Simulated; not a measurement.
Al2Ga3Sb5 (R3m)

These are results of DFT PBE, scalar-relativistic, plane waves, PAW, not measurements.

Plane waves to 420 eV, a k mesh through Γ of 12×12×12 on the computed 10-atom cell and Gaussian smearing (0.01 eV); no spin polarisation.

The structure is relaxed at this level of theory with its symmetry kept, and needn't be the ground state of this composition.

```cif
data_structure
_symmetry_space_group_name_H-M 'R3m:H'
_symmetry_Int_Tables_number 160
_cell_length_a 4.3983
_cell_length_b 4.3983
_cell_length_c 53.8395
_cell_angle_alpha 90.000
_cell_angle_beta 90.000
_cell_angle_gamma 120.000
_cell_volume 902.00
loop_
_atom_site_label
_atom_site_type_symbol
_atom_site_symmetry_multiplicity
_atom_site_Wyckoff_symbol
_atom_site_fract_x
_atom_site_fract_y
_atom_site_fract_z
_atom_site_occupancy
Al1 Al 3 a 0.66667 0.33333 0.33325 1
Al2 Al 3 a 0.66667 0.33333 0.13327 1
Ga1 Ga 3 a 0.33333 0.66667 0.26659 1
Ga2 Ga 3 a 0.00000 0.00000 0.20009 1
Ga3 Ga 3 a 0.33333 0.66667 0.06670 1
Sb1 Sb 3 a 0.33333 0.66667 0.31665 1
Sb2 Sb 3 a 0.00000 0.00000 0.25000 1
Sb3 Sb 3 a 0.66667 0.33333 0.18339 1
Sb4 Sb 3 a 0.33333 0.66667 0.11670 1
Sb5 Sb 3 a 0.00000 0.00000 0.05002 1
```

| Quantity | Value |
| --- | --- |
| Space group | R3m (No. 160) |
| Volume per atom | 30.07 Å³ |
| Formation energy from the elements' standard states (uncorrected) | -0.167 eV/atom |
| Kohn–Sham band gap | 0.10 eV |
| Orbital (Löwdin) character of the top 1 eV of the valence band | Sb 5p 70 %, Ga 4p 18 %, Al 3p 9 % |
| Orbital (Löwdin) character of the lowest 1 eV of the conduction band | Sb 5p 29 %, Ga 4s 27 %, Sb 5s 16 %, Ga 4p 14 %, unprojected 4 % |
| Bader charge by site (e) | Al (1 in the cell) 1.63, Al (1 in the cell) 1.63, Ga (1 in the cell) 0.33, Ga (1 in the cell) 0.33, Ga (1 in the cell) 0.34, Sb (1 in the cell) -1.31, Sb (1 in the cell) -0.32, Sb (1 in the cell) -0.65 |

Spin-orbit coupling is left out, which matters for the bands of heavy elements.

The cell was found from a structure generator's guess, not taken from experiment. Kohn–Sham gaps at this level usually fall short of measured ones. Löwdin shares on free-atom orbitals overweight diffuse shells in the empty bands.

Wall times with 10 atoms in the input, where recorded: PBE cell relaxation, 3.7 min; PBE single point, 6.1 min. They ran on 4 threads of Intel Xeon 6975P-C (Granite Rapids). Launch command: `dft run input.yaml --threads 4 --pin off --max-ram 8192MiB --backend cpu --events-out ev --progress --plain --runs-dir out`. Each time covers all that its run computed. The hosts were shared, and the program was a development build.
